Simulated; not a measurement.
# GdPd (Cmcm): the equilibrium volume, part 2 of 3

At what volume is GdPd (Cmcm) free of pressure? This structure was made by substitution into a known type, so it needn't be the compound's stable form.

DFT r²SCAN, scalar-relativistic, plane waves, PAW. Earlier steps stand in the parts before.

### 3 Full relaxation (r²SCAN, 6×6×6 mesh)

Input file input.yaml:

```yaml
crystal:
  lattice:
    - [2.05604047, -5.43316046, 0.0]
    - [2.05604047, 5.43316046, 0.0]
    - [0.0, 0.0, 4.05188124]
  atoms:
    - { symbol: Gd, position: [0.85475, 0.14525, 0.25], spin: 7.92 }
    - { symbol: Gd, position: [0.14525, 0.85475, 0.75], spin: 7.92 }
    - { symbol: Pd, position: [0.564, 0.436, 0.25] }
    - { symbol: Pd, position: [0.436, 0.564, 0.75] }
basis:
  ecutwfc: 500
kpoints:
  mp_grid: { grid: [6, 6, 6] }
hamiltonian:
  xc: r2scan
scf:
  occupations: { method: gaussian, width: 0.1 }
output:
  forces: true
  stress: true
  eigenvalues: true
  populations: true
  hubbard: { sites: [{ species: Gd, l: f }] }
magnetization:
  spin_polarized: true
relax:
  adjacent_minimum: "off"
  f_tol: 0.05
  max_steps: 80
  cell: { stress_tol: 0.5 }
```

Launch:

```console
$ dft run input.yaml --threads 8 --pin off --max-ram 14336MiB --backend cpu --events-out ev --progress --plain --runs-dir out
```

Standard output:

```text
Warning: where an SCF of this run starts from atoms to list the orders of its open shells, Gd (sites 0, 1, from 0) starts with 6.64 μB on its 4f shell and 0.64 μB on its 5d shell, in the place of the 7.92 μB that the deck gives it: its open shells can hold no more by Hund's first rule. To start from spheres of the given moment, type scf.initial_density.shell_occupations: []
Warning: RAYON_NUM_THREADS=8 ignored (pool sized by the plan → 8); use --threads N
Gd: projections on atomic orbitals take those of the free atom [Kr 4d10] 4f7 5s2 5p6 5d1 6s2, of charge +0.00 (hamiltonian.pseudopotentials.projection_atoms); the dataset's partial waves leave at most 2.5e-4 of an orbital's norm unspanned inside its sphere
Engine: dft, aarch64-unknown-linux-gnu
Pseudopotentials: kind: paw
Pseudopotential: Gd, paw, valence charge 18, recommended cutoff 500 eV (meta_gga), Gd.paw
Pseudopotential: Pd, paw, valence charge 18, recommended cutoff 500 eV (meta_gga), Pd.paw
Functional definition: r2SCAN
  parameter k0 = 0.174
  parameter k1 = 0.065
  parameter a1 = 4.9479
  exchange = r2scan_x(k0 = k0, k1 = k1, a1 = a1)
  correlation = r2scan_c
Crystal: 4 atoms, lattice volume = 90.525 Å³
Basis set: ecut = 500 eV, 2307 PW (Γ), exchange–correlation on 180×180×120 points (64 copies of the dense FFT grid, shifted against one another)
Bands: 53, of which v1, the nominal top of the filled ones, is band 36 counted from 1 (35 counted from 0)
Symmetry: 8 space group operations
Space group: Cmcm (ITA 63), of the structure as read, at distance tolerance 4.5e-5 Å
Magnetic group: BNS 63.457 (UNI 555), of the structure as read, at distance tolerance 4.5e-5 Å
k-points: 52 of 216
Non-local potential: Gd, projectors of the file, l = 0: 3, l = 1: 2, l = 2: 2, l = 3: 3
Non-local potential: Pd, projectors of the file, l = 0: 2, l = 1: 2, l = 2: 2, l = 3: 1
PAW form: soft (Blöchl's): semilocal exchange-correlation on the pseudo side does not see the compensation charge
PAW frozen core: Gd, regenerated for the run's functional (the file was generated under x = pbe(κ = 0.804, μ = 0.2195149727645171), c = pbe(β = 0.06672455060314922))
PAW frozen core: Pd, regenerated for the run's functional (the file was generated under x = pbe(κ = 0.804, μ = 0.2195149727645171), c = pbe(β = 0.06672455060314922))
PAW one-centre angular grid: Gd, 2702 points (default); XC on 224 Gauss nodes
PAW one-centre angular grid: Pd, 590 points (default); XC on 160 Gauss nodes
Initial density: superposition of atomic densities (chi_scale 0.1, normalization cell, long waves kept (reshape's long-wave potential 0.01 eV rms))
Starting moments: Σ|m| = 15.84 μB on 2 of 4 sites
Initial wavefunctions: pseudopotential atomic-orbital guess
Functional: x = r2scan, c = r2scan; τ floored in thin density (d = 2e-4 eV/Å³)
SCF iter   1: F=—  HF=-32701.866275 eV  |F-HF|=—  |Δ(HF+E_count)|=         —  Δρ=2.33e-1 (↑2.33e-1 ↓2.27e-1)  dr2=4.19e2  dr2_τ=3.03e0  dr2_m=9.70e-2  M=14.665 μB ∫|m|=14.867 μB  β_m=1.00  ethr=3.10e-3  ⟨swp⟩=5.7  Hψ=17745  notcnv=0
Mixer restart at iter 1: flushing history
preconditioner: auto → Kerker (q_TF=auto, 2.626 Å⁻¹)  [metal: Δε(μ)=0.006 eV  Ē_g=10.451 eV  σ=0.100 eV  W_gap=0.03  n_scr=26 (ndim 8)  ℏωp=28.1 eV  f_vac=0.000  D(μ)=8.52/eV (n_scr^D=104)]
spin=Collinear: Kerker preconditioning applied to the charge; magnetization (m = ρ↑ − ρ↓) channel mixes plain (no charge-response kernel on spin).
SCF iter   2: F=—  HF=-32663.051235 eV  |F-HF|=—  |Δ(HF+E_count)|=    3.88e1  Δρ=3.10e-2 (↑2.58e-2 ↓3.10e-2)  dr2=2.22e0  dr2_τ=2.15e0  dr2_m=1.45e-1  M=14.142 μB ∫|m|=14.257 μB  β_m=1.00  ethr=3.10e-3  ⟨swp⟩=4.0  Hψ=16078  notcnv=0  defer=415  κ⁻¹=1.0e0(r=1)
SCF iter   3: F=—  HF=-32665.306624 eV  |F-HF|=—  |Δ(HF+E_count)|=    2.26e0  Δρ=1.90e-2 (↑1.79e-2 ↓1.90e-2)  dr2=1.52e0  dr2_τ=8.05e-3  dr2_m=2.57e-2  M=14.219 μB ∫|m|=14.319 μB  β_m=1.00  ethr=3.08e-3  ⟨swp⟩=3.0  Hψ=10295  notcnv=0  defer=394  κ⁻¹=9.2e-4(r=2)
SCF iter   4: F=—  HF=-32665.860151 eV  |F-HF|=—  |Δ(HF+E_count)|=   5.54e-1  Δρ=1.01e-2 (↑9.47e-3 ↓1.01e-2)  dr2=4.03e-1  dr2_τ=2.91e-3  dr2_m=3.58e-3  M=14.501 μB ∫|m|=14.585 μB  β_m=1.00  ethr=2.11e-3  ⟨swp⟩=2.1  Hψ=8746  notcnv=0  defer=401  κ⁻¹=6.6e-4(r=3)
SCF iter   5: F=—  HF=-32666.387533 eV  |F-HF|=—  |Δ(HF+E_count)|=   5.27e-1  Δρ=7.18e-3 (↑6.95e-3 ↓7.18e-3)  dr2=1.94e-1  dr2_τ=1.14e-3  dr2_m=1.39e-3  M=14.873 μB ∫|m|=14.962 μB  β_m=1.00  ethr=5.60e-4  ⟨swp⟩=2.2  Hψ=10824  notcnv=0  defer=408  κ⁻¹=4.2e-5(r=4)
SCF iter   6: F=—  HF=-32666.383599 eV  |F-HF|=—  |Δ(HF+E_count)|=   3.93e-3  Δρ=7.18e-3 (↑6.99e-3 ↓7.18e-3)  dr2=1.95e-1  dr2_τ=1.13e-3  dr2_m=1.43e-3  M=14.870 μB ∫|m|=14.959 μB  β_m=1.00  ethr=2.69e-4  ⟨swp⟩=1.0  Hψ=5592  notcnv=0  defer=408  κ⁻¹=1.3e-8(r=5)
SCF iter   7: F=—  HF=-32666.531527 eV  |F-HF|=—  |Δ(HF+E_count)|=   1.48e-1  Δρ=6.50e-3 (↑6.50e-3 ↓5.65e-3)  dr2=1.42e-1  dr2_τ=1.35e-3  dr2_m=1.41e-3  M=14.953 μB ∫|m|=15.059 μB  β_m=1.00  ethr=2.69e-4  ⟨swp⟩=1.5  Hψ=6463  notcnv=0  defer=410  κ⁻¹=1.3e-8(r=6)
SCF iter   8: F=—  HF=-32666.640488 eV  |F-HF|=—  |Δ(HF+E_count)|=   1.09e-1  Δρ=3.27e-3 (↑2.45e-3 ↓3.27e-3)  dr2=1.53e-2  dr2_τ=4.58e-4  dr2_m=2.39e-3  M=15.123 μB ∫|m|=15.321 μB  β_m=1.00  ethr=1.97e-4  ⟨swp⟩=2.5  Hψ=10218  notcnv=0  defer=398  κ⁻¹=1.1e-8(r=7)
SCF iter   9: F=—  HF=-32666.669919 eV  |F-HF|=—  |Δ(HF+E_count)|=   2.94e-2  Δρ=1.42e-3 (↑1.42e-3 ↓1.31e-3)  dr2=5.04e-3  dr2_τ=1.03e-4  dr2_m=3.82e-5  M=15.097 μB ∫|m|=15.287 μB  β_m=1.00  ethr=2.13e-5  ⟨swp⟩=2.1  Hψ=9330  notcnv=0  defer=390  κ⁻¹=9.8e-9(r=8)
SCF iter  10: F=—  HF=-32666.674721 eV  |F-HF|=—  |Δ(HF+E_count)|=   4.80e-3  Δρ=1.20e-3 (↑9.23e-4 ↓1.20e-3)  dr2=2.52e-3  dr2_τ=3.14e-5  dr2_m=7.54e-5  M=15.088 μB ∫|m|=15.278 μB  β_m=1.00  ethr=7.00e-6  ⟨swp⟩=2.0  Hψ=7343  notcnv=0  defer=390  κ⁻¹=1.7e-6(r=8)
SCF iter  11: F=—  HF=-32666.679819 eV  |F-HF|=—  |Δ(HF+E_count)|=   5.10e-3  Δρ=8.03e-4 (↑4.81e-4 ↓8.03e-4)  dr2=8.18e-4  dr2_τ=1.09e-5  dr2_m=4.43e-5  M=15.075 μB ∫|m|=15.265 μB  β_m=1.00  ethr=3.50e-6  ⟨swp⟩=2.1  Hψ=8543  notcnv=0  defer=391  κ⁻¹=4.1e-6(r=8)
SCF iter  12: F=—  HF=-32666.681196 eV  |F-HF|=—  |Δ(HF+E_count)|=   1.38e-3  Δρ=2.71e-4 (↑2.33e-4 ↓2.71e-4)  dr2=1.68e-4  dr2_τ=2.44e-6  dr2_m=1.46e-5  M=15.058 μB ∫|m|=15.243 μB  β_m=1.00  ethr=1.14e-6  ⟨swp⟩=2.0  Hψ=8430  notcnv=0  defer=396  κ⁻¹=9.8e-6(r=8)
SCF iter  13: F=—  HF=-32666.681478 eV  |F-HF|=—  |Δ(HF+E_count)|=   2.82e-4  Δρ=1.22e-4 (↑9.18e-5 ↓1.22e-4)  dr2=2.69e-5  dr2_τ=6.13e-7  dr2_m=1.12e-6  M=15.061 μB ∫|m|=15.247 μB  β_m=1.00  ethr=2.33e-7  ⟨swp⟩=2.0  Hψ=8438  notcnv=0  defer=396  κ⁻¹=1.8e-5(r=8)
SCF iter  14: F=—  HF=-32666.681495 eV  |F-HF|=—  |Δ(HF+E_count)|=   1.71e-5  Δρ=5.29e-5 (↑4.35e-5 ↓5.29e-5)  dr2=4.95e-6  dr2_τ=1.14e-7  dr2_m=4.92e-7  M=15.062 μB ∫|m|=15.248 μB  β_m=1.00  ethr=3.74e-8  ⟨swp⟩=2.0  Hψ=8737  notcnv=0  defer=396  κ⁻¹=3.2e-6(r=8)
SCF iter  15: F=—  HF=-32666.681497 eV  |F-HF|=—  |Δ(HF+E_count)|=   2.51e-6  Δρ=4.44e-5 (↑2.42e-5 ↓4.44e-5)  dr2=2.44e-6  dr2_τ=2.18e-8  dr2_m=1.71e-7  M=15.062 μB ∫|m|=15.248 μB  β_m=1.00  ethr=6.87e-9  ⟨swp⟩=2.0  Hψ=8431  notcnv=0  defer=396  κ⁻¹=1.1e-6(r=8)
SCF iter  16: F=—  HF=-32666.681499 eV  |F-HF|=—  |Δ(HF+E_count)|=   1.23e-6  Δρ=1.04e-5 (↑9.49e-6 ↓1.04e-5)  dr2=3.57e-7  dr2_τ=3.37e-9  dr2_m=7.61e-9  M=15.062 μB ∫|m|=15.248 μB  β_m=1.00  ethr=3.39e-9  ⟨swp⟩=2.0  Hψ=8423  notcnv=0  defer=396  κ⁻¹=1.2e-5(r=8)
SCF iter  17: F=—  HF=-32666.681499 eV  |F-HF|=—  |Δ(HF+E_count)|=   1.64e-7  Δρ=6.98e-6 (↑6.03e-6 ↓6.98e-6)  dr2=9.78e-8  dr2_τ=2.19e-9  dr2_m=3.12e-9  M=15.062 μB ∫|m|=15.248 μB  β_m=1.00  ethr=4.95e-10  ⟨swp⟩=2.0  Hψ=8442  notcnv=0  defer=396  κ⁻¹=1.2e-5(r=8)
SCF iter  18: F=—  HF=-32666.681499 eV  |F-HF|=—  |Δ(HF+E_count)|=   9.24e-8  Δρ=3.56e-6 (↑3.56e-6 ↓3.39e-6)  dr2=2.89e-8  dr2_τ=9.07e-10  dr2_m=8.03e-10  M=15.062 μB ∫|m|=15.248 μB  β_m=1.00  ethr=1.36e-10  ⟨swp⟩=2.1  Hψ=7570  notcnv=0  defer=396  κ⁻¹=3.7e-6(r=8)
SCF iter  19: F=-32666.681499 eV  HF=-32666.681499 eV  |F-HF|=4.29e-9  |Δ(HF+E_count)|=   9.67e-8  Δρ=1.29e-6 (↑1.29e-6 ↓1.27e-6)  dr2=4.39e-9  dr2_τ=6.12e-11  dr2_m=2.05e-10  M=15.062 μB ∫|m|=15.248 μB  ethr=4.01e-11  ⟨swp⟩=11.2  Hψ=24752  notcnv=0
SCF 1 converged in 19 iterations: F = -32666.681499 eV  dr2 = 4.39e-9
relax step   1: F+E_penalty+E_count = -32666.68149898 eV  Δ(F+E_penalty+E_count) = +0.000e0 eV  max|allowed force component| = 2.282e0 eV/Å  Δτ_max = 0.0000 Å  P = +5.536 GPa  Ω = 90.525 Å³  (19 SCF iters, dr2 threshold 1.00e-7 eV, accepted)
[... from here on, the SCF cycles and remarks between the steps are left out ...]
relax step   2: F+E_penalty+E_count = -32667.20947772 eV  Δ(F+E_penalty+E_count) = -5.280e-1 eV  max|allowed force component| = 6.445e-1 eV/Å  Δτ_max = 0.1238 Å  P = -0.779 GPa  Ω = 93.423 Å³  energy of the carried Pulay correction = -2.382e-3 eV  (12 SCF iters, dr2 threshold 4.00e-7 eV, accepted)
relax step   3: F+E_penalty+E_count = -32667.33870440 eV  Δ(F+E_penalty+E_count) = -1.292e-1 eV  max|allowed force component| = 2.899e-1 eV/Å  Δτ_max = 0.1025 Å  P = +1.104 GPa  Ω = 90.916 Å³  energy of the carried Pulay correction = -3.253e-4 eV  (14 SCF iters, dr2 threshold 4.00e-7 eV, accepted)
relax step   4: F+E_penalty+E_count = -32667.37495493 eV  Δ(F+E_penalty+E_count) = -3.625e-2 eV  max|allowed force component| = 3.467e-2 eV/Å  Δτ_max = 0.0337 Å  P = +1.112 GPa  Ω = 90.383 Å³  energy of the carried Pulay correction = +1.188e-4 eV  (11 SCF iters, dr2 threshold 4.00e-7 eV, accepted)
relax step   5: F+E_penalty+E_count = -32667.38205674 eV  Δ(F+E_penalty+E_count) = -7.102e-3 eV  max|allowed force component| = 4.727e-2 eV/Å  Δτ_max = 0.0173 Å  P = -0.519 GPa  Ω = 91.902 Å³  energy of the carried Pulay correction = -1.141e-3 eV  (10 SCF iters, dr2 threshold 4.00e-7 eV, accepted)
relax step   6: F+E_penalty+E_count = -32667.38381406 eV  Δ(F+E_penalty+E_count) = -1.757e-3 eV  max|allowed force component| = 9.827e-3 eV/Å  Δτ_max = 0.0098 Å  P = -0.001 GPa  Ω = 91.386 Å³  energy of the carried Pulay correction = -7.150e-4 eV  (8 SCF iters, dr2 threshold 4.00e-7 eV, accepted)
relax step   7: F+E_penalty+E_count = -32667.38793526 eV  Δ(F+E_penalty+E_count) = -4.121e-3 eV  max|allowed force component| = 1.018e-2 eV/Å  Δτ_max = 0.0000 Å  P = +0.002 GPa  Ω = 91.386 Å³  stress off target by 1.20e-1 GPa  SCF on the basis re-selected at this cell (its energy is not comparable with the rows above)  (8 SCF iters)
basis re-selected at this cell: Δ(F+E_penalty+E_count) = -4.121e-3 eV, ΔP = +0.003 GPa vs the last step (what re-selecting the basis moved, of the pressure what is left beyond the Pulay correction that the steps carried, after the strain that the cell walked since its last selection, with what the two solves' SCF thresholds leave and, on support functions, any second-order correction that the steps lacked; it is no measure of the basis error at this ecutwfc). The dense FFT grid was sized anew with the basis: this SCF ran on 45×45×36 points, the steps before it on 45×45×30, so part of this shift can come from that change (see relax.cell in the input reference). This SCF's stress stands 1.20e-1 GPa from its target on what of the cell is left free (relax.cell.stress_tol is 5.00e-1 GPa) and its largest allowed force component is 1.02e-2 eV/Å (relax.f_tol is 5.00e-2 eV/Å): within both
SCF converged after 8 iterations
Stability not checked: this state was not tested for a lower state beside it, because the mixer in use, unlike msr1, does not test its closes by its own steps (another_mixer; see scf.mixing.algorithm and scf.lower_state_search)
Magnetization: 15.0507 μB (43.5253 up, 28.4747 down)
Absolute magnetization: 15.2487 μB (∫|ρ↑−ρ↓|, with the PAW one-centre terms)
Spin contamination: 0.0483 ħ² per cell (⟨S²⟩ above its minimum at these occupations)
Per-site moments (μB) at R_I (Å): [(7.1626975601286835, 1.2226205404433397), (7.1626975601286835, 1.2226205404433397), (-0.0135144848954445, 1.1974459063966136), (-0.013514484895442875, 1.1974459063966136)]
Free energy (F): -32667.387935 eV
Harris-Foulkes:  -32667.387935 eV  (|F-HF|=4.37e-10)
Internal energy: -32667.378602 eV  (E = F + TS)
E sigma→0 (E₀):  -32667.383268 eV
Entropy (-TS):   -0.009334 eV (-2.333 meV/atom)
Fermi energy:    15.659163 eV
--- Per-component energies (eV) ---
  E_band       = -458.777396
  E_kinetic    = 1841.876658
  E_local      = -8377.783968  (includes V_loc(G=0)·N_el)
  E_nonlocal   = 1000.753945
  E_hartree    = 3466.974795
  E_xc         = -774.391166
  E_vxc        = -1036.553693  (∫ρ·V_xc dr)
  E_paw        = -20480.321579  (= ΣΔE_a)
  E_vpaw       = -887.305254  (= ΣTr[D̂ρ^β])
  E_aug_tail   = 0.000213  (compensation charges beyond the density's cutoff)
  E_vtau       = 66.285445  (kinetic-family band-sum trace: ∫τ·v_τ [+ j·A + Jᵃ·Aᵃ] dr)
  E_ewald      = -9344.261977
  E_core_change = -0.225523  (= ΣΔE_core)
  E_smearing   = -0.009334  (= −TS)
  E_closure    = 0.000000  (closes the sum)
  Σ components = -32667.387935   (vs F -32667.387935, Δ=0.00e0)
--- Forces (eV/Å), atoms counted from 1 ---
  atom   1  Gd     0.00000000     0.01018119     0.00000000
  atom   2  Gd     0.00000000    -0.01018119    -0.00000000
  atom   3  Pd     0.00000000    -0.00433396    -0.00000000
  atom   4  Pd     0.00000000     0.00433396     0.00000000
  max |Σ_I F_I| component: 8.67e-19 eV/Å
--- Stress (GPa, compression-positive) ---
       -0.009872       0.000000       0.000000
        0.000000      -0.105387      -0.000000
        0.000000      -0.000000       0.120319
  P = ⅓ Tr σ = 0.0017 GPa (0.017 kbar)
--- Band table (eV; the first three rows and the last of 104) ---
  k-point 0 ↑: bands = ["-71.5012", "-71.4915", "-36.4337", "-36.4189", "-36.3791", "-36.3734", "-36.3662", "-36.3590", "-31.4989", "-31.4628", "-8.4123", "-8.3082", "-8.1522", "-8.0976", "-8.0972", "-8.0886", "9.1040", "9.9552", "10.0143", "10.0212", "10.0360", "10.0417", "10.0495", "10.0705", "10.0746", "10.0813", "10.0844", "10.1044", "10.1100", "10.1104", "10.1144", "10.9369", "11.1793", "11.3515", "11.5488", "11.6993", "12.3188", "12.4060", "12.7320", "12.8455", "13.3383", "13.6234", "16.1266", "16.6795", "16.8163", "17.4687", "17.8604", "18.0361", "18.2806", "19.4472", "19.9640", "20.3578", "20.5546"]
[... 3 lines left out ...]
--- Relaxed structure (6 steps of the walk, 6 accepted, 1 SCFs on fresh bases) ---
  F+E_penalty+E_count = -32667.38793526 eV   max|allowed force component| = 1.018e-2 eV/Å   (the final SCF, on the basis selected at the relaxed cell)
  cell:  # Å, volume = 91.3857 Å³
    - [1.8968520281817405, -5.353241470535296, 0.0]
    - [1.8968520281817405, 5.353241470535296, 0.0]
    - [0.0, 0.0, 4.4998501645452516]
  atoms:
    - { symbol: Gd, position: [0.8624980470036949, 0.13750195299630513, 0.25] }
    - { symbol: Gd, position: [0.13750195299630513, 0.8624980470036949, 0.7500000000000001] }
    - { symbol: Pd, position: [0.5856631051085213, 0.41433689489147874, 0.25] }
    - { symbol: Pd, position: [0.41433689489147874, 0.5856631051085213, 0.7500000000000001] }
--- Löwdin populations: 4 sites ---
  site symbol       q [e]    m [muB]
     0     Gd     18.3596     7.5260
     1     Gd     18.3596     7.5260
     2     Pd     17.2958    -0.0414
     3     Pd     17.2958    -0.0414
  spilling = 0.009571 (of n_electrons = 72.000000)
--- Occupation matrices: 2 shells (Löwdin-built; ε = 2.00e-2, provisional) ---
  Gd0 f_4F: site group C2v (mm2)
  Gd0 f_4F up     Tr n = 6.9963  λ = 0.999 0.999 0.999 0.999 1.000 1.000 1.000  [7× z3 0.14 A1(0.29)]
  Gd0 f_4F dn     Tr n = 0.0521  λ = 0.003 0.006 0.006 0.006 0.009 0.011 0.011  [7× z3 0.14 A1(0.29)]
  Gd1 f_4F: site group C2v (mm2)
  Gd1 f_4F up     Tr n = 6.9963  λ = 0.999 0.999 0.999 0.999 1.000 1.000 1.000  [7× z3 0.14 A1(0.29)]
  Gd1 f_4F dn     Tr n = 0.0521  λ = 0.003 0.006 0.006 0.006 0.009 0.011 0.011  [7× z3 0.14 A1(0.29)]
  Tr n, λ and their labels are of the run-group-symmetrised matrices; stabiliser: 8 of 16 elements of G0×{1,Θ} (closed), max defect 3.6e-15 at τ = 4.2e-3
```

Run time: 90 s. Hardware: 8 threads of Arm Neoverse V1, shared host; peak memory 1.2 GiB.

Step by step:

```tsv
step	energy from step 1 (meV/atom)	largest force component (eV/Å)	pressure (GPa)	volume (Å³/atom)
1	0.0	2.282	5.54	22.631
2	-132.0	0.644	-0.78	23.356
3	-164.3	0.290	1.10	22.729
4	-173.4	0.035	1.11	22.596
5	-175.1	0.047	-0.52	22.976
6	-175.6	0.010	0.00	22.846
7	-176.6	0.010	0.00	22.846
```

Step 1 is the start. Step 7 repeats the geometry before it on a plane-wave basis chosen anew for the final cell, which shifts the energy by -1.0 meV/atom.

In short: volume 22.846 Å³/atom, pressure 0.00 GPa, a metal on this mesh, spin moments in the atoms' spheres Gd 7.16 μB.

(Part 2 of 3 ends here.)
